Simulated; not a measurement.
All numbers below come from DFT PBE, scalar-relativistic, plane waves, PAW. Cutoff 420 eV, Γ-centred meshes of about 0.25 Å⁻¹ or finer for metals and 0.3 Å⁻¹ for insulators (2π included), Gaussian smearing. No spin polarisation.

These are static total energies at zero pressure.

Compare these two cells of Sc₄BSb₃, each relaxed at this level.

1.

```yaml
crystal:
  lattice:
    - [4.03235, 0.00000, 0.00000]
    - [0.00000, 4.03235, 0.00000]
    - [0.00000, 0.00000, 11.48089]
  atoms:
    - { symbol: Sc, position: [0.00000, 0.00000, 0.78960] }
    - { symbol: Sc, position: [0.00000, 0.00000, 0.21040] }
    - { symbol: Sc, position: [0.50000, 0.50000, 0.00000] }
    - { symbol: Sc, position: [0.50000, 0.50000, 0.50000] }
    - { symbol: B, position: [0.00000, 0.00000, 0.00000] }
    - { symbol: Sb, position: [0.50000, 0.50000, 0.75038] }
    - { symbol: Sb, position: [0.50000, 0.50000, 0.24962] }
    - { symbol: Sb, position: [0.00000, 0.00000, 0.50000] }
```

2.

```yaml
crystal:
  lattice:
    - [3.71105, 0.00000, 0.00000]
    - [0.00000, 4.05664, 0.00000]
    - [0.00000, 0.00000, 12.10489]
  atoms:
    - { symbol: Sc, position: [0.00000, 0.00000, 0.29428] }
    - { symbol: Sc, position: [0.00000, 0.50000, 0.90089] }
    - { symbol: Sc, position: [0.50000, 0.50000, 0.13382] }
    - { symbol: Sc, position: [0.50000, 0.00000, 0.57471] }
    - { symbol: B, position: [0.00000, 0.00000, 0.09633] }
    - { symbol: Sb, position: [0.00000, 0.50000, 0.66125] }
    - { symbol: Sb, position: [0.50000, 0.50000, 0.38228] }
    - { symbol: Sb, position: [0.50000, 0.00000, 0.95644] }
```

Problem. Which is lower in energy, and by how much?

Solution. Cell 2 is lower, by 10 meV/atom. Cell 1 has space group P4/mmm (No. 123), 23.3 Å³/atom and no gap on its mesh; cell 2 has space group Pmm2 (No. 25), 22.8 Å³/atom and no gap. The shortest distance is 2.42 Å (Sc–B) in cell 1 and 2.40 Å (Sc–B) in cell 2. In cell 1, Sc on a site of symmetry 4mm is surrounded by 1 B at 2.42 Å, 4 Sb at 2.89 Å and 1 Sb at 3.32 Å; B has 2 Sc at 2.42 Å and 4 Sc at 2.85 Å; Sb on a site of symmetry 4mm has 6 Sc at 2.87–2.89 Å; 3 more sites not described. In cell 2, Sc on its first site is surrounded by 1 B at 2.40 Å and 4 Sb at 2.95 Å; B is surrounded by 1 Sc at 2.40 Å, 2 Sb at 2.51 Å, 4 Sc at 2.79 Å and 2 Sc at 3.12 Å; around Sb on its first site lie 5 Sc at 2.90–2.94 Å; 5 more sites not described. Both come from trial cells of a structure search.

The k mesh leaves some 4 meV/atom of noise in the energy of each metallic cell. These runs have no spin–orbit coupling, which can matter for Sb. A magnetic state wasn't ruled out in cells without spin, among them Pmm2. Trial moments fell under 0.15 μB along the way in P4/mmm and Pmm2; another start might hold them. With atoms moved at random, cell 2 went lower on a coarse mesh, which no converged run confirmed. With atoms moved at random, cell 1 came back.

Wall-clock times, where recorded: PBE single point (2 runs, 8 atoms), 24 to 70 s each on one thread; PBE cell relaxation (2 runs, 8 atoms), 2 to 7.8 min each on one thread; PBE phonon run, 11 min on 3 threads. They ran on Intel Xeon Platinum 8488C (Sapphire Rapids). Launch command of the longest: `dft run input.yaml --threads 3 --pin off --max-ram 7680MiB --backend cpu --events-out ev --progress --plain --runs-dir out`. This isn't a like-for-like benchmark. The hosts were shared, and the program was a development build.
